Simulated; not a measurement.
An input:

```yaml
crystal:
  lattice:
    - [3.9360355374, 0.0, 0.0]
    - [-1.9680177687, 3.4087067656, 0.0]
    - [0.0, 0.0, 2.3949871344]
  atoms:
    - { symbol: Ni, position: [1.0, 1.0, 0.0], spin: 0.733 }
    - { symbol: Ni, position: [0.3333333333, 0.6666666667, 0.5], spin: 0.774 }
    - { symbol: Ni, position: [0.6666666667, 0.3333333333, 0.5], spin: 0.774 }
hamiltonian:
  xc: r2scan
  pseudopotentials:
    kind: paw
    paw:
      Ni: "pseudopotentials/Ni.paw"
basis:
  ecutwfc: 500
  fft_grid_basis: typed
kpoints:
  mp_grid: { grid: [12, 12, 17], shift: [0, 0, 0] }
magnetization:
  spin_polarized: true
scf:
  occupations: { method: fermi_dirac, width: 0.05 }
```

Terminal output

```
Engine: dft, x86_64-unknown-linux-gnu
Pseudopotentials: kind: paw
Pseudopotential: Ni, paw, valence charge 18, recommended cutoff 500 eV (meta_gga) 
Functional definition: r2SCAN
  parameter k0 = 0.174
  parameter k1 = 0.065
  parameter a1 = 4.9479
  exchange = r2scan_x(k0 = k0, k1 = k1, a1 = a1)
  correlation = r2scan_c
Crystal: 3 atoms, lattice volume = 32.133 Å³
Basis set: ecut = 500 eV, 795 PW (Γ), exchange–correlation on 120×120×72 points (64 copies of the dense FFT grid, shifted against one another)
Bands: 34, of which v1, the nominal top of the filled ones, is band 27 counted from 1 (26 counted from 0)
Symmetry: 24 space group operations
Space group: P6/mmm (ITA 191), of the structure as read, at distance tolerance 3.2e-5 Å
Magnetic group: BNS 191.233 (UNI 1463), of the structure as read, at distance tolerance 3.2e-5 Å
k-points: 171 of 2448
Non-local potential: Ni, projectors of the file, l = 0: 3, l = 1: 2, l = 2: 3, l = 3: 1
PAW form: soft (Blöchl's): semilocal exchange-correlation on the pseudo side does not see the compensation charge
PAW frozen core: Ni, regenerated for the run's functional (the file was generated under x = pbe(κ = 0.804, μ = 0.2195149727645171), c = pbe(β = 0.06672455060314922))
PAW one-centre angular grid: Ni, 590 points (default); XC on 160 Gauss nodes
Initial density: superposition of atomic densities (chi_scale 0.1, normalization cell)
Starting moments: Σ|m| = 2.281 μB on 3 of 3 sites
Initial wavefunctions: pseudopotential atomic-orbital guess
Functional: x = r2scan, c = r2scan; τ floored in thin density (d = 2e-4 eV/Å³)
iter 1 solved again at ethr=1.42e-3 eV; its pass at ethr=3.10e-3 eV (dr2=7.64e-1 eV) is discarded
SCF iter   1: F=—  HF=-17532.653770 eV  |F-HF|=—  |Δ(HF+E_count)|=         —  Δρ=6.30e-2 (↑1.65e-2 ↓6.30e-2)  dr2=6.28e-1  dr2_τ=1.47e-2  dr2_m=3.96e-1  M=2.470 μB ∫|m|=2.658 μB  β_m=1.00  ethr=1.42e-3  ⟨swp⟩=3.6  Hψ=63111  notcnv=0
Mixer restart at iter 1: flushing history
SCF iter   2: F=—  HF=-17532.378121 eV  |F-HF|=—  |Δ(HF+E_count)|=   2.76e-1  Δρ=1.36e-2 (↑1.19e-2 ↓1.36e-2)  dr2=4.79e-2  dr2_τ=1.53e-3  dr2_m=1.73e-3  M=2.381 μB ∫|m|=2.693 μB  β_m=1.00  ethr=1.16e-3  ⟨swp⟩=4.8  Hψ=25150  notcnv=0  defer=13  κ⁻¹=1.0e0(r=1)
SCF iter   3: F=—  HF=-17532.906509 eV  |F-HF|=—  |Δ(HF+E_count)|=         —  Δρ=7.42e-2 (↑2.86e-2 ↓7.42e-2)  dr2=5.15e-1  dr2_τ=3.85e-3  dr2_m=7.22e-1  M=3.210 μB ∫|m|=3.585 μB  β_m=1.00  ethr=8.87e-5  ⟨swp⟩=2.7  Hψ=24600  notcnv=0  defer=333
...
SCF iter   6: F=-17535.460745 eV  HF=-17535.460745 eV  |F-HF|=2.56e-8  |Δ(HF+E_count)|=  2.18e-11  Δρ=8.76e-6 (↑6.31e-6 ↓8.76e-6)  dr2=2.93e-8  dr2_τ=4.06e-10  dr2_m=4.77e-9  M=2.149 μB ∫|m|=2.620 μB  ethr=5.43e-11  ⟨swp⟩=1.9  Hψ=72571  notcnv=0
SCF 2 converged in 6 iterations: F = -17535.460745 eV  dr2 = 2.93e-8
iter 1 solved again at ethr=5.43e-11 eV; its pass at ethr=3.10e-3 eV (dr2=2.93e-8 eV) is discarded
SCF iter   1: F=-17535.460745 eV  HF=-17535.460745 eV  |F-HF|=2.56e-8  |Δ(HF+E_count)|=         —  Δρ=8.76e-6 (↑6.30e-6 ↓8.76e-6)  dr2=2.93e-8  dr2_τ=4.05e-10  dr2_m=4.77e-9  M=2.149 μB ∫|m|=2.620 μB  β_m=1.20  ethr=5.43e-11  ⟨swp⟩=1.1  Hψ=63449  notcnv=0
SCF iter   2: F=-17535.460745 eV  HF=-17535.460745 eV  |F-HF|=1.67e-7  |Δ(HF+E_count)|=   1.60e-8  Δρ=2.26e-5 (↑4.74e-6 ↓2.26e-5)  dr2=1.93e-7  dr2_τ=4.01e-10  dr2_m=2.62e-8  M=2.149 μB ∫|m|=2.620 μB  β_m=1.20  ethr=5.43e-11  ⟨swp⟩=4.4  Hψ=54395  notcnv=0  κ⁻¹=1.0e0(r=1)
SCF iter   3: F=-17535.460745 eV  HF=-17535.460745 eV  |F-HF|=2.88e-8  |Δ(HF+E_count)|=   6.44e-9  Δρ=1.10e-5 (↑2.79e-6 ↓1.10e-5)  dr2=4.23e-8  dr2_τ=1.14e-10  dr2_m=5.83e-9  M=2.149 μB ∫|m|=2.620 μB  ethr=5.43e-11  ⟨swp⟩=1.2  Hψ=46338  notcnv=0
SCF 3 converged in 3 iterations: F = -17535.460745 eV  dr2 = 4.23e-8
SCF converged after 3 iterations
Magnetization: 2.1492 μB (28.0746 up, 25.9254 down)
Absolute magnetization: 2.6225 μB (∫|ρ↑−ρ↓|, with the PAW one-centre terms)
Spin contamination: 0.0668 ħ² per cell (⟨S²⟩ above its minimum at these occupations)
Per-site moments (μB) at R_I (Å): [(0.7831325569002388, 0.98793219294), (0.7907382212262075, 0.9373943605381759), (0.7907382212262073, 0.9373943605381759)]
Free energy (F): -17535.460745 eV
Harris-Foulkes:  -17535.460745 eV  (|F-HF|=2.88e-8)
Internal energy: -17535.435034 eV  (E = F + TS)
E sigma→0 (E₀):  -17535.447890 eV
Entropy (-TS):   -0.025711 eV (-8.570 meV/atom)
Fermi energy:    18.431266 eV
--- Per-component energies (eV) ---
  E_band       = -912.312435
  E_kinetic    = 846.862965
  E_local      = -10285.369516  (includes V_loc(G=0)·N_el)
  E_nonlocal   = 1923.050752
  E_hartree    = 4305.773800
  E_xc         = -236.280462
  E_vxc        = -350.771551  (∫ρ·V_xc dr)
  E_paw        = -4933.878013  (= ΣΔE_a)
  E_vpaw       = -1683.647813  (= ΣTr[D̂ρ^β])
  E_aug_tail   = 0.000672  (compensation charges beyond the density's cutoff)
  E_vtau       = 26.005177  (kinetic-family band-sum trace: ∫τ·v_τ [+ j·A + Jᵃ·Aᵃ] dr)
  E_ewald      = -9154.695027
  E_core_change = -0.900206  (= ΣΔE_core)
  E_smearing   = -0.025711  (= −TS)
  E_closure    = 0.000000  (closes the sum)
  Σ components = -17535.460745   (vs F -17535.460745, Δ=0.00e0)
--- Band table (eV; the first three rows and the last of 534) ---
  k-point 0 ↑: bands = ["-89.2733", "-89.2159", "-89.2147", "-48.3677", "-48.3677", "-48.1943", "-48.1943", "-48.1256", "-48.0469", "-48.0469", "-47.8422", "-47.8046", "8.8391", "13.6604", "14.7543", "14.7543", "14.7614", "14.7614", "15.0397", "15.4628", "15.8337", "15.8337", "16.3495", "16.3495", "16.5197", "16.5197", "17.5945", "17.5945", "24.5848", "24.5848", "24.6325", "24.6325", "27.2422", "27.4015"]
  k-point 1 ↑: bands = ["-89.2725", "-89.2154", "-89.2141", "-48.3671", "-48.3671", "-48.1930", "-48.1930", "-48.1314", "-48.0471", "-48.0471", "-47.8483", "-47.8103", "8.9401", "13.7152", "14.6944", "14.6944", "14.7561", "14.7561", "15.1245", "15.5193", "15.7970", "15.7970", "16.3361", "16.3361", "16.5787", "16.5787", "17.5653", "17.5653", "24.6973", "24.6973", "24.7330", "24.7330", "27.2753", "27.4279"]
  k-point 2 ↑: bands = ["-89.2703", "-89.2140", "-89.2124", "-48.3653", "-48.3653", "-48.1894", "-48.1894", "-48.1479", "-48.0478", "-48.0478", "-47.8659", "-47.8266", "9.2396", "13.8704", "14.5715", "14.5715", "14.6893", "14.6893", "15.3717", "15.6873", "15.7178", "15.7178", "16.3301", "16.3301", "16.6917", "16.6917", "17.4891", "17.4891", "25.0122", "25.0122", "25.0430", "25.0430", "27.3686", "27.5074"]
  k-point 266 ↓: bands = ["-87.9288", "-87.9288", "-87.9142", "-47.0346", "-46.9304", "-46.9304", "-46.7966", "-46.7921", "-46.7921", "-46.7699", "-46.6938", "-46.6938", "12.4364", "12.7600", "12.7600", "15.7580", "15.8702", "15.8702", "15.8736", "16.5728", "16.5728", "17.3300", "17.3300", "17.3817", "18.0582", "18.0582", "18.2707", "18.7601", "18.7781", "18.7781", "30.4517", "30.5629", "30.5629", "39.3670"]
```

Command:

```sh
dft run input.yaml --threads 1 --pin off --max-ram 3584MiB --backend cpu --events-out ev --progress --plain --runs-dir out
```

On 1 thread of Intel(R) Xeon(R) Platinum 8259CL CPU @ 2.50GHz (Skylake/Cascade Lake) (shared host) this took about 740 s of wall time and 730 s of CPU time.
